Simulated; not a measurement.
# zincblende-structured BiIr

The computed numbers are results of PBE, scalar-relativistic (no spin polarisation) in a plane-wave PAW code at 420 eV, Γ-centred 10×10×10 mesh, 0.05 eV Gaussian smearing; PAW files: the program's generated set soft_2.

```yaml
crystal:
  lattice:
    - [0.00000, 3.06748, 3.06748]
    - [3.06748, 0.00000, 3.06748]
    - [3.06748, 3.06748, 0.00000]
  atoms:
    - { symbol: Ir, position: [0.00000, 0.00000, 0.00000] }
    - { symbol: Bi, position: [0.25000, 0.25000, 0.25000] }
```

The start was a prototype's sites filled with these elements, not a measured cell.

The geometry was relaxed with PBE and stays fixed; the gap of the first row includes a band path, the others are on their meshes. A negative pressure means that the level wants a smaller cell.

| level | k-mesh | gap (eV) | P (GPa) | rough cost (core-min) |
| --- | --- | --- | --- | --- |
| PBE | 10×10×10 | metal | 0.0 | – |

One more run on this cell gave a gap of zero (metallic), a pressure of 0.3 GPa. Which level was it?
A. r²SCAN (10×10×10, 500 eV)
B. PBEsol (10×10×10)
C. LDA (10×10×10)
D. PBE with spin–orbit coupling (10×10×10)

D.

One more run on this cell gave a gap of zero (metallic), a pressure of -5.7 GPa. Which level was it?
A. r²SCAN (10×10×10, 500 eV)
B. PBE with spin–orbit coupling (10×10×10)
C. LDA (10×10×10)
D. PBEsol (10×10×10)

C.

The levels offered and not asked for:
```csv
level,k-mesh,gap (eV),P (GPa),rough cost (core-min)
PBEsol,10×10×10,metal,-3.7,0.09
r²SCAN,"10×10×10, 500 eV",metal,-2.6,0.3
```

**Reading the ladder.**

To first order a pressure P at this geometry moves the equilibrium volume by ΔV/V ≈ P/B0, with B0 = 85 GPa from PBE's equation of state: PBE with spin–orbit coupling 0.35/84.7 = +0.4 %, about 29.0 Å³/atom; r²SCAN −2.57/84.7 = −3.0 %, about 28.0 Å³/atom; PBEsol −3.72/84.7 = −4.4 %, about 27.6 Å³/atom; LDA −5.72/84.7 = −6.8 %, about 26.9 Å³/atom (from 28.86). These are estimates, not relaxations, and those over 6 % overshoot where the cell shrinks, since it stiffens.

The pressures rise from LDA over PBEsol to PBE. The gradient terms favour an uneven density and so weaken the binding; PBEsol's are smaller than PBE's, and LDA has none.

Pressures are a third of the stress tensor's trace; costs are rough, on shared cores (Arm Neoverse V2).
